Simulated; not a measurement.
## MgZn2O3: balancing the decomposition

Method: DFT PBE, scalar-relativistic, plane waves, PAW. Settings: cutoff 420 eV, Γ-centred meshes spaced at most about 0.3 Å⁻¹ (2π included), Gaussian smearing. No spin polarisation.

The zero of energy is the elements' standard structures at the same level (O₂ as a molecule); no fitted shifts are applied.

These are static total energies at zero pressure.

A trial structure of MgZn2O3 (reached from: Mg and Zn ordered on rock salt sites; relaxed: space group I4/mmm (No. 139), a = 3.048 Å, c = 12.900 Å) has a formation energy of -1.746 eV/atom. At its composition the lowest mixture among the elements and 18 reference phases computed alike (known compounds that weren't computed, and may change it: Mg21Zn25, Mg4Zn7) consists of these:

```
       phase             source  ΔE_f (eV/atom)
 MgO (Fm-3m)  Materials Project          -2.685
ZnO (P6_3mc)                COD          -1.424
```

Question: Write the balanced decomposition and find its energy per atom, per formula unit and per mole of formula units.

Answer: Balancing Mg, Zn and O gives MgZn2O3 → MgO + 2 ZnO. The left side holds 6 atoms, and the products take 2/6 (MgO) and 4/6 (ZnO) of them. The mixture therefore lies at 2/6 × (-2.685) + 4/6 × (-1.424) = -1.844 eV/atom. The reaction energy is -1.844 − (-1.746) = -0.098 eV/atom. Times 6 atoms that is -0.588 eV per MgZn2O3, and times 96.485 it is -57 kJ per mole of MgZn2O3. Decomposition is downhill, so the trial structure is unstable against this mixture.
